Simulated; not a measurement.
Input

```yaml
crystal:
  lattice:
    - [-2.7814895756, 2.7814895756, 1.5186933083]
    - [2.7814895756, -2.7814895756, 1.5186933083]
    - [2.7814895756, 2.7814895756, -1.5186933083]
  atoms:
    - { symbol: Hf, position: [0.0, 0.0, 0.0] }
    - { symbol: Hf, position: [0.75, 0.25, 0.5] }
hamiltonian:
  xc: r2scan
  pseudopotentials:
    kind: paw
    paw:
      Hf: "pseudopotentials/Hf.paw"
basis:
  ecutwfc: 500
  fft_grid_basis: typed
kpoints:
  mp_grid: { grid: [12, 12, 8], shift: [0, 0, 0] }
magnetization:
  spin_polarized: false
scf:
  occupations: { method: fermi_dirac, width: 0.1 }
relax:
  max_steps: 60
  f_tol: 0.01
  cell: {}
output:
  write_density: true
  write_potential: true
  elf: true
  volumetric_format: npy
```

Output

```
Warning: crystal.symmetry: narrowed to the stabiliser of the k-point mesh — unitary ops 16 → 4; excluded 12 operations that carry a point of the 12×12×8 mesh (shift [0, 0, 0]) off the mesh (the run samples exactly the mesh kpoints.mp_grid names, as under crystal.symmetry.detect: false, and its converged state has the mesh's symmetry, not the crystal's; ε∞, the Born charges and the force constants of a linear response (`dielectric:` by the response, `phonons.method: dfpt`) are averaged over those of the crystal's operations that the state keeps within a tolerance, where `mesh_tensors`, `unaveraged_element` or `gamma_mean_max_change_ev_ang2` stands beside them; a row that `dielectric.field_direction` solves alone is averaged likewise, with nothing beside; a Γ-centred mesh of equal divisions is mapped onto itself by every operation and keeps the whole group, as does a half-shifted one under kpoints.further_shifts: images)
Engine: dft, x86_64-unknown-linux-gnu
Pseudopotentials: kind: paw
Pseudopotential: Hf, paw, valence charge 26, recommended cutoff 500 eV (meta_gga) 
Functional definition: r2SCAN
  parameter k0 = 0.174
  parameter k1 = 0.065
  parameter a1 = 4.9479
  exchange = r2scan_x(k0 = k0, k1 = k1, a1 = a1)
  correlation = r2scan_c
Crystal: 2 atoms, lattice volume = 46.999 Å³
Basis set: ecut = 500 eV, 1173 PW (Γ), exchange–correlation on 128×128×128 points (64 copies of the dense FFT grid, shifted against one another)
Bands: 32, of which v1, the nominal top of the filled ones, is band 26 counted from 1 (25 counted from 0)
Symmetry: 4 space group operations
k-points: 320 of 1152
Non-local potential: Hf, projectors of the file, l = 0: 3, l = 1: 2, l = 2: 2, l = 3: 3
PAW form: soft (Blöchl's): semilocal exchange-correlation on the pseudo side does not see the compensation charge
PAW frozen core: Hf, regenerated for the run's functional (the file was generated under x = pbe(κ = 0.804, μ = 0.2195149727645171), c = pbe(β = 0.06672455060314922))
PAW one-centre angular grid: Hf, 974 points (default); XC on 160 Gauss nodes
Initial density: superposition of atomic densities (neutral atoms: chi_scale 0, normalization atom), corrected by the library's trained network
Initial wavefunctions: pseudopotential atomic-orbital guess
Functional: x = r2scan, c = r2scan; τ floored in thin density (d = 2e-4 eV/Å³)
SCF iter   1: F=—  HF=-31464.702987 eV  |F-HF|=—  |Δ(HF+E_count)|=         —  Δρ=8.27e-3  dr2=2.13e-2  dr2_τ=2.62e-2  ethr=1.77e-3  ⟨swp⟩=3.9  Hψ=32932  notcnv=0  defer=1
SCF iter   2: F=—  HF=-31464.713124 eV  |F-HF|=—  |Δ(HF+E_count)|=   1.01e-2  Δρ=3.95e-3  dr2=6.75e-3  dr2_τ=1.64e-3  ethr=4.09e-5  ⟨swp⟩=3.1  Hψ=26901  notcnv=0  defer=11
SCF iter   3: F=—  HF=-31464.712413 eV  |F-HF|=—  |Δ(HF+E_count)|=   7.11e-4  Δρ=3.29e-3  dr2=4.47e-3  dr2_τ=2.26e-4  ethr=1.30e-5  ⟨swp⟩=2.0  Hψ=14709  notcnv=0  defer=11
SCF iter   4: F=—  HF=-31464.713932 eV  |F-HF|=—  |Δ(HF+E_count)|=   1.52e-3  Δρ=5.36e-4  dr2=9.09e-5  dr2_τ=1.07e-5  ethr=8.59e-6  ⟨swp⟩=2.0  Hψ=17958  notcnv=0  defer=11
SCF iter   5: F=—  HF=-31464.713890 eV  |F-HF|=—  |Δ(HF+E_count)|=   4.21e-5  Δρ=1.91e-4  dr2=1.98e-5  dr2_τ=3.62e-6  ethr=1.75e-7  ⟨swp⟩=2.0  Hψ=18345  notcnv=0  defer=11
SCF iter   6: F=—  HF=-31464.713897 eV  |F-HF|=—  |Δ(HF+E_count)|=   7.16e-6  Δρ=4.50e-5  dr2=7.94e-7  dr2_τ=7.30e-8  ethr=3.81e-8  ⟨swp⟩=2.0  Hψ=17936  notcnv=0  defer=11
SCF iter   7: F=-31464.713897 eV  HF=-31464.713897 eV  |F-HF|=3.42e-8  |Δ(HF+E_count)|=   2.14e-7  Δρ=1.47e-5  dr2=8.27e-8  dr2_τ=4.20e-9  ethr=1.92e-10  ⟨swp⟩=6.6  Hψ=72339  notcnv=0
...
basis re-selected at this cell: Δ(F+E_penalty+E_count) = -1.933e-5 eV, ΔP = -0.000 GPa vs the last step (what re-selecting the basis moved, of the pressure what is left beyond the Pulay correction that the steps carried, after the strain that the cell walked since its last selection, with what the two solves' SCF thresholds leave and, on support functions, any second-order correction that the steps lacked; it is no measure of the basis error at this ecutwfc). This SCF's stress stands 3.96e-2 GPa from its target on what of the cell is left free (relax.cell.stress_tol is 5.00e-2 GPa) and its largest allowed force component is 1.91e-3 eV/Å (relax.f_tol is 1.00e-2 eV/Å): within both
SCF converged after 6 iterations
Free energy (F): -31465.698846 eV
Harris-Foulkes:  -31465.698846 eV  (|F-HF|=7.28e-12)
Internal energy: -31465.660933 eV  (E = F + TS)
E sigma→0 (E₀):  -31465.679889 eV
Entropy (-TS):   -0.037912 eV (-18.956 meV/atom)
Fermi energy:    18.506563 eV
--- Per-component energies (eV) ---
  E_band       = -22.422177
  E_kinetic    = 850.034921
  E_local      = -10857.171677  (includes V_loc(G=0)·N_el)
  E_nonlocal   = -2497.350728
  E_hartree    = 5099.844800
  E_xc         = -566.796031
  E_vxc        = -586.916539  (∫ρ·V_xc dr)
  E_paw        = -13904.777258  (= ΣΔE_a)
  E_vpaw       = 2840.175147  (= ΣTr[D̂ρ^β])
  E_aug_tail   = -0.000002  (compensation charges beyond the density's cutoff)
  E_vtau       = 29.116818  (kinetic-family band-sum trace: ∫τ·v_τ [+ j·A + Jᵃ·Aᵃ] dr)
  E_ewald      = -9590.088001
  E_core_change = 0.643044  (= ΣΔE_core)
  E_smearing   = -0.037912  (= −TS)
  E_closure    = -0.000000  (closes the sum)
  Σ components = -31465.698846   (vs F -31465.698846, Δ=0.00e0)
--- Forces (eV/Å), atoms counted from 1 ---
  atom   1  Hf    -0.00190756     0.00190756     0.00000000
  atom   2  Hf     0.00190756    -0.00190756    -0.00000000
  max |Σ_I F_I| component: 0.00e0 eV/Å
--- Stress (GPa, compression-positive) ---
        0.000520       0.027861      -0.005233
        0.027861       0.000520      -0.005233
       -0.005233      -0.005233      -0.038807
  P = ⅓ Tr σ = -0.0126 GPa (-0.126 kbar)
--- Band table (eV; the first three rows and the last of 320) ---
  k-point 0: bands = ["-45.0854", "-44.9950", "-13.4681", "-12.9223", "-12.8829", "-12.6822", "-12.6685", "-12.6522", "6.4910", "6.5169", "6.5219", "6.5324", "6.5342", "6.5375", "6.5385", "6.5385", "6.5636", "6.5685", "6.5719", "6.5845", "6.5849", "6.6105", "11.1979", "15.0298", "16.6095", "18.3795", "19.0115", "20.3953", "21.6522", "21.9734", "23.3494", "23.9368"]
  k-point 1: bands = ["-45.0772", "-44.9936", "-13.4384", "-13.0192", "-12.8678", "-12.7457", "-12.6822", "-12.6719", "6.4947", "6.5094", "6.5262", "6.5263", "6.5343", "6.5368", "6.5415", "6.5430", "6.5627", "6.5634", "6.5749", "6.5871", "6.5878", "6.6025", "11.5943", "15.4148", "16.7711", "18.2097", "19.2417", "19.9809", "21.5791", "21.9517", "22.6337", "24.3826"]
  k-point 2: bands = ["-45.0558", "-44.9917", "-13.3768", "-13.2262", "-12.9457", "-12.8280", "-12.7122", "-12.6855", "6.4950", "6.4962", "6.5177", "6.5280", "6.5366", "6.5407", "6.5454", "6.5476", "6.5584", "6.5686", "6.5756", "6.5917", "6.5921", "6.5925", "12.6758", "16.1651", "17.2163", "17.7125", "19.2413", "19.7060", "21.2817", "21.6638", "22.4605", "24.3897"]
  k-point 319: bands = ["-45.0072", "-45.0072", "-13.5678", "-13.5678", "-12.8140", "-12.8140", "-12.7309", "-12.7309", "6.4852", "6.4852", "6.5243", "6.5243", "6.5384", "6.5384", "6.5539", "6.5539", "6.5690", "6.5690", "6.5857", "6.5857", "6.5873", "6.5873", "14.9734", "14.9734", "18.4193", "18.4193", "19.0393", "19.0393", "21.1473", "21.1473", "23.7602", "23.7602"]
--- Relaxed structure (17 steps of the walk, 16 accepted, 2 SCFs on fresh bases) ---
  F+E_penalty+E_count = -31465.69884565 eV   max|allowed force component| = 1.908e-3 eV/Å   (the final SCF, on the basis selected at the relaxed cell)
  cell:  # Å, volume = 47.1983 Å³
    - [-3.360242218785967, 3.813211216747171, 1.4807853559994713]
    - [3.813211216747171, -3.360242218785967, 1.4807853559994713]
    - [2.1220578975626814, 2.1220578975626814, -0.6511718066322132]
  atoms:
    - { symbol: Hf, position: [0.020436199963353364, -0.020436199963353364, 0.0] }
    - { symbol: Hf, position: [0.7295638000366466, 0.27043619996335344, 0.49999999999999983] }
```

Launched by

```sh
dft run input.yaml --threads 1 --pin off --max-ram 3584MiB --backend cpu --events-out ev --progress --plain --runs-dir out
```

On 1 thread of Intel(R) Xeon(R) Platinum 8259CL CPU @ 2.50GHz (Skylake/Cascade Lake) (shared host) this took about 1500 s of wall time and 1500 s of CPU time.
